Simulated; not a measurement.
InGaP2, ordered on the zincblende lattice (R3m) with 4 atoms a cell, relaxed with r2SCAN in a plane-wave code. The symmetry is R3m (No. 160, trigonal); a = 4.015 Å, c = 19.755 Å in the conventional setting, 22.98 Å³ an atom. Around Ga lie 4 P at 2.35–2.43 Å; around In lie 4 P at 2.50–2.55 Å; around P lie 3 Ga at 2.43 Å and 1 In at 2.55 Å; around P lie 1 Ga at 2.35 Å and 3 In at 2.50 Å.

The axes x, y and z are those of this cell:
```xyz
4
Lattice="2.0074 1.1590 6.5849 -2.0074 1.1590 6.5849 0.0000 -2.3180 6.5849" Properties=species:S:1:pos:R:3 pbc="T T T"
Ga    2.0074    1.1590    6.5805
In    0.0000    0.0000    9.8659
P     0.0000    0.0000    7.3117
P     0.0000    0.0000   17.3976
```

Unstrained: The PBE gap is direct at Γ: 0.683 eV. r2SCAN gives a direct gap of 1.085 eV at Γ. Meshes: PBE 8×8×8, r2SCAN 8×8×8. Strains are changes of length per length, and xy shears are angles. After each strain the atoms were relaxed again with r2SCAN within the symmetry that the strain leaves, so tilts or polar shifts that break it weren't tested; points keep the names that they have in the unstrained zone. Values at 0 K without nuclear motion; spin polarisation is off, and the phase may be a hypothetical one.

Question: Estimate what xy shear, engineering strain (angle) -0.71 % does to the gap.

Answer: PBE: the gap goes from 0.683 to 0.660 eV (-0.023 eV); with r2SCAN the top three valence levels at Γ, grouped 2+1 from the top over 208 meV, become 1+1+1 over 232 meV. r2SCAN: the gap goes from 1.085 to 1.060 eV (-0.025 eV). The r2SCAN energy rises by 0.2 meV an atom.

Spin-orbit coupling is left out, which matters wherever the heavy atoms make up the band edges.

The splittings at Γ are without spin-orbit coupling, which regroups them where it is of like size or larger.

Wall-clock times with 4 atoms in the input: PBE single point, 10 s on 4 threads; PBE band structure, 23 s on 2 threads; r2SCAN single point (2 runs), 18 to 41 s each on 2 to 4 threads; r2SCAN relaxation, 96 s on 2 threads; PBE relaxation, 97 s on 2 threads. They ran on Arm Neoverse N1 (where recorded). Launch command of the longest: `dft run input.yaml --threads 2 --pin off --max-ram 2211MiB --backend cpu --events-out ev --progress --plain --runs-dir out`. Each time covers all that its run computed. Some hosts were shared, and the program was a development build.
